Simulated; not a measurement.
## Calculated with an electronic-structure code: TiMnF$_{6}$, single run

Input:

```yaml
crystal:
  lattice:
    - [5.029114, 0.002274, -0.115252]
    - [-2.395836, 4.26879, 0.092399]
    - [2.401768, 1.490112, 4.574865]
  atoms:
    - { symbol: F, position: [0.867466, 0.703051, 0.714642] }
    - { symbol: F, position: [0.176759, 0.298058, 0.251768] }
    - { symbol: Ti, position: [0.028811, 0.490942, 0.504833] }
    - { symbol: F, position: [0.520987, 0.146372, 0.751428] }
    - { symbol: F, position: [0.467753, 0.849047, 0.265854] }
    - { symbol: F, position: [0.129615, 0.410882, 0.737176] }
    - { symbol: F, position: [0.869251, 0.604392, 0.273636] }
    - { symbol: Mn, position: [0.997987, 0.00664, 0.009752], spin: -4.1 }
kpoints:
  mp_grid: { grid: [5, 5, 4], shift: [0.0, 0.0, 0.5] }
magnetization:
  spin_polarized: true
scf:
  occupations: { method: gaussian, width: 0.005 }
hamiltonian:
  pseudopotentials: { kind: paw }
  xc: pbe
  hubbard:
    sites:
      - { species: Mn, l: d, u_eff: 2.92 }
      - { species: Ti, l: d, u_eff: 5.77 }
    projectors: all-electron-ortho-atomic
basis:
  ecutwfc: 420
output:
  forces: true
  stress: true
  eigenvalues: true
```

Launch command:

```bash
dft run input.yaml --threads 1 --pin off --max-ram 2560MiB --backend cpu --events-out ev --progress --plain --runs-dir out
```

Origin of the cell: a cell with some sites substituted, so it need not be a known compound.

Output (shortened):

```
F: projections on atomic orbitals take those of the free atom [He] 2s2 2p5, of charge +0.00 (hamiltonian.pseudopotentials.projection_atoms); the dataset's partial waves leave at most 1.6e-8 o […]
Ti: projections on atomic orbitals take those of the free atom [Ne] 3s2 3p6 3d2 4s2, of charge +0.00 (hamiltonian.pseudopotentials.projection_atoms); the dataset's partial waves leave at most […]
Mn: projections on atomic orbitals take those of the free atom [Ne] 3s2 3p6 3d5 4s2, of charge +0.00 (hamiltonian.pseudopotentials.projection_atoms); the dataset's partial waves leave at most […]
Pseudopotentials: kind: paw
Pseudopotential: F, paw, valence charge 7, recommended cutoff 420 eV (normal), F.paw
Pseudopotential: Ti, paw, valence charge 12, recommended cutoff 420 eV (normal), Ti.paw
Pseudopotential: Mn, paw, valence charge 15, recommended cutoff 420 eV (normal), Mn.paw
Functional definition: PBE
  exchange = pbe_x(kappa = kappa, mu = beta*pi^2/3)
  correlation = pbe_c(beta = beta)
Crystal: 8 atoms, lattice volume = 99.140 Å³
Basis set: ecut = 420 eV, 1925 PW (Γ), exchange–correlation on 72×72×72 points (8 copies of the dense FFT grid, shifted against one another)
[… 12 lines left out …]
Initial density: superposition of atomic densities (chi_scale 0.1, normalization cell, long waves kept (reshape's long-wave potential 0.04 eV rms))
Starting moments: Σ|m| = 4.1 μB on 1 of 8 sites
Functional: x = pbe(κ = 0.804, μ = 0.219515), c = pbe(β = 0.066725)
SCF iter   1: F=—  HF=-11271.176897 eV  Δρ=4.11e-1  dr2=3.41e2  dr2_m=1.81e1  M=-0.952 μB ∫|m|=1.027 μB
SCF iter   2: F=—  HF=-11251.527818 eV  Δρ=1.17e-1  dr2=1.30e1  dr2_m=3.25e0  M=-5.000 μB ∫|m|=5.000 μB  defer=263
SCF iter   3: F=—  HF=-11248.594011 eV  Δρ=4.50e-2  dr2=3.99e0  dr2_m=6.59e-2  M=-5.000 μB ∫|m|=5.007 μB  defer=279
SCF iter   4: F=—  HF=-11248.628843 eV  Δρ=1.61e-2  dr2=3.74e-1  dr2_m=6.53e-2  M=-5.000 μB ∫|m|=5.009 μB  defer=294
SCF iter   5: F=—  HF=-11249.105476 eV  Δρ=1.02e-2  dr2=1.62e-1  dr2_m=3.26e-2  M=-5.000 μB ∫|m|=5.010 μB  defer=293
SCF iter   6: F=—  HF=-11249.654893 eV  Δρ=5.42e-3  dr2=4.84e-2  dr2_m=4.04e-3  M=-5.000 μB ∫|m|=5.010 μB  defer=289
SCF iter   7: F=—  HF=-11249.652480 eV  Δρ=1.03e-3  dr2=4.00e-3  dr2_m=1.90e-4  M=-5.000 μB ∫|m|=5.010 μB  defer=283
SCF iter   8: F=—  HF=-11249.655902 eV  Δρ=7.61e-4  dr2=1.40e-3  dr2_m=3.19e-5  M=-5.000 μB ∫|m|=5.010 μB  defer=281
SCF iter   9: F=—  HF=-11249.655931 eV  Δρ=1.71e-4  dr2=1.64e-4  dr2_m=9.28e-7  M=-5.000 μB ∫|m|=5.010 μB  defer=281
SCF iter  10: F=—  HF=-11249.656079 eV  Δρ=6.96e-5  dr2=1.61e-5  dr2_m=6.37e-8  M=-5.000 μB ∫|m|=5.010 μB  defer=281
SCF iter  11: F=—  HF=-11249.656086 eV  Δρ=5.25e-5  dr2=3.51e-6  dr2_m=4.74e-7  M=-5.000 μB ∫|m|=5.010 μB  defer=281
SCF iter  12: F=—  HF=-11249.656087 eV  Δρ=9.73e-6  dr2=2.41e-7  dr2_m=8.84e-9  M=-5.000 μB ∫|m|=5.010 μB  defer=281
SCF iter  13: F=-11249.656087 eV  HF=-11249.656087 eV  Δρ=3.71e-6  dr2=3.58e-8  dr2_m=2.24e-10  M=-5.000 μB ∫|m|=5.010 μB
SCF iter  14: F=-11249.656087 eV  HF=-11249.656087 eV  Δρ=2.51e-6  dr2=1.26e-8  dr2_m=3.72e-10  M=-5.000 μB ∫|m|=5.010 μB
SCF 1 converged in 14 iterations: F = -11249.656087 eV  dr2 = 1.26e-8
SCF converged after 14 iterations
an eigenvalue changed by more than its tolerance at an iteration that met the thresholds in force, so the SCF went on 1 time: the last check found none over its tolerance
Magnetization: -5.0000 μB (32.0000 up, 37.0000 down)
Absolute magnetization: 5.0098 μB (∫|ρ↑−ρ↓|, with the PAW one-centre terms)
Spin contamination: 0.0041 ħ² per cell (⟨S²⟩ above its minimum at these occupations)
Per-site moments (μB) at R_I (Å): [(-0.013554, 0.731450), (-0.021497, 0.740285), (-0.034217, 0.673947), (-0.024970, 0.808806), (-0.018501, 0.739356), (-0.014107, 0.673947), (-0.030506, 0.797022), (-4.117329, 0.831177)]
Free energy (F): -11249.656087 eV
Harris-Foulkes:  -11249.656087 eV  (|F-HF|=7.51e-9)
Internal energy: -11249.656087 eV  (E = F + TS)
E sigma→0 (E₀):  -11249.656087 eV
Fermi energy:    6.536919 eV
--- Per-component energies (eV) ---
  E_band       = -861.918673
  E_kinetic    = 1819.570387
  E_local      = -7544.161864  (includes V_loc(G=0)·N_el)
  E_nonlocal   = 698.970773
  E_hartree    = 2961.409022
  E_xc         = -688.286714
  E_vxc        = -878.771023  (∫ρ·V_xc dr)
  E_hubbard    = 4.745568  (on-site DFT+U / exact-exchange correction)
  E_vhub       = -3.639067  (the Hubbard potential's part of the band-sum identity)
  E_paw        = -3558.913830  (= ΣΔE_a)
  E_vpaw       = -876.719055  (= ΣTr[D̂ρ^β])
  E_aug_tail   = 0.012643  (compensation charges beyond the density's cutoff)
  E_ewald      = -4943.002073
  E_smearing   = -0.000000  (= −TS)
  Σ components = -11249.656087   (vs F -11249.656087, Δ=0.00e0)
--- Forces (eV/Å), atoms counted from 1 ---
  atom   1  F     -1.000290     3.191868     1.698662
  atom   2  F      0.588047    -2.073581    -1.084629
  atom   3  Ti    -6.679029    -1.014071    -3.147938
  atom   4  F      0.324857    -1.015012    -0.178865
  atom   5  F      0.788405     2.048128    -1.201741
  atom   6  F      5.851892     0.016714     4.576566
  atom   7  F     -0.561900    -0.335656    -0.656763
  atom   8  Mn     0.688051    -0.818432    -0.005321
  max |Σ_I F_I| component: 4.10e-5 eV/Å
--- Stress (GPa, compression-positive) ---
       21.895443      -4.262401       9.651884
       -4.262401      19.898588       1.211083
        9.651884       1.211083      22.796571
  P = ⅓ Tr σ = 21.5302 GPa (215.302 kbar)
Occupation matrices written to <dir>
```

Caveats: one start, so the magnetic state may not be the lowest; the given cell is far from equilibrium, with atoms too close or a volume far off.

It ran for 43 s on 1 thread of Intel(R) Xeon(R) 6975P-C (Granite Rapids), with other jobs on the host, peak memory 0.72 GiB, from the program's own first density.
